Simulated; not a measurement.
# HfO₂ (anatase sites, I4_1/amd): zone-centre phonons and dielectric response

Perturbation theory with PBEsol on the PBEsol cell, ground state and force constants on an 8×8×8 mesh. No spin polarisation and no zero-point or thermal motion; the cell was built from a prototype and may be hypothetical.

Space group I4_1/amd (No. 141), tetragonal; conventional cell a = 3.984 Å, c = 10.529 Å, 13.92 Å³ an atom. Hf is surrounded by 6 O at 2.05–2.13 Å; O is surrounded by 3 Hf at 2.05–2.13 Å.

```yaml
crystal:
  lattice:
    - [-1.99177, 1.99177, 5.26463]
    - [1.99177, -1.99177, 5.26463]
    - [1.99177, 1.99177, -5.26463]
  atoms:
    - { symbol: Hf, position: [0.00000, 0.00000, 0.00000] }
    - { symbol: Hf, position: [0.75000, 0.25000, 0.50000] }
    - { symbol: O, position: [0.95199, 0.45199, 0.50000] }
    - { symbol: O, position: [0.20199, 0.20199, 0.00000] }
    - { symbol: O, position: [0.54801, 0.04801, 0.50000] }
    - { symbol: O, position: [0.79801, 0.79801, 0.00000] }
```

Optical modes without the longitudinal term:
```
ω (cm⁻¹)  degeneracy  IR intensity, summed over the level ((D/Å)²/amu)
     113           2                                              0.00
     153           2                                              0.00
     220           1                                              0.00
     260           2                                             21.57
     363           1                                             41.48
     478           2                                            101.14
     493           1                                              0.00
     526           1                                              0.00
     547           1                                              0.00
     645           2                                              0.00
```

The zone-centre optical frequencies run from 113 to 645 cm⁻¹, none imaginary (the rest of the zone wasn't tested). With the long-range field the highest mode reaches 761 cm⁻¹. Of the real levels 3 are infrared active, the strongest at 478 cm⁻¹.

The clamped-ion dielectric constant comes out as 4.22 along x and y, 4.12 along z. With the ions relaxed, ε⁰ is 13.9 along x and y, 12.2 along z. Born charges, averaged over directions: Hf +5.13, O -2.57 e. The program notes that the ground state's band table doesn't vouch for all the bands that the response reads.

For comparison, on the r2SCAN cell the mean ε∞ is 3.87 with r2SCAN (ground state on 8×8×8; least gap 5.02 eV).

No spin-orbit coupling is included; it can move band edges with weight on the heavy atoms by tenths of an eV.

Cost: 7 timed runs behind this took 10 to 94 s of wall time each (median 35 s), on 2 threads of AMD EPYC 7R13 (Zen 3), plus one NVIDIA H100 GPU for 2 of the runs. Among them: PBE band structure (6 atoms), 10 s on 2 threads; r2SCAN single point (6 atoms), 21 s on 2 threads; PBEsol relaxation (6 atoms), 31 s on 2 threads; r2SCAN relaxation (6 atoms), 35 s on 2 threads; PBE relaxation (6 atoms), 40 s on 2 threads; PBEsol phonon run, 94 s on one NVIDIA H100 GPU, with 2 threads. The times give a sense of scale, and aren't a controlled comparison. The hosts were shared, so the times are rough. The program was a development build.
